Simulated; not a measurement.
# Relaxing mercury (dhcp)

The calculation used DFT, PBEsol, plane waves (420 eV) with PAW, scalar-relativistic. The PAW files were generated under PBE, with cores re-solved for the functional.

k-point mesh 11×11×3, Fermi-Dirac smearing 0.1 eV, no spin polarisation. Cell and atoms relax.

Starting structure:

```
Hg
1.0
     3.19548    0.00000    0.00000
    -1.59774    2.76737    0.00000
     0.00000    0.00000   10.43645
Hg
4
Direct
  0.00000 0.00000 0.00000
  0.00000 0.00000 0.50000
  0.33333 0.66667 0.25000
  0.66667 0.33333 0.75000
```

Question: What cell does the relaxation end in?

Answer: P6_3/mmc with a = 3.190 Å, c = 10.658 Å (c/a = 3.341); 23.48 Å³ per atom against 23.07 at the start (1.8 %).

Question: How much energy does the relaxation gain?

Answer: 1.6 meV per atom.

Time and hardware: the PBEsol relaxation behind this (4 atoms in its input) took 16 s of wall time on 2 threads of Intel Xeon Platinum 8259CL (Skylake/Cascade Lake). The host was shared with other jobs. The program was a development build.
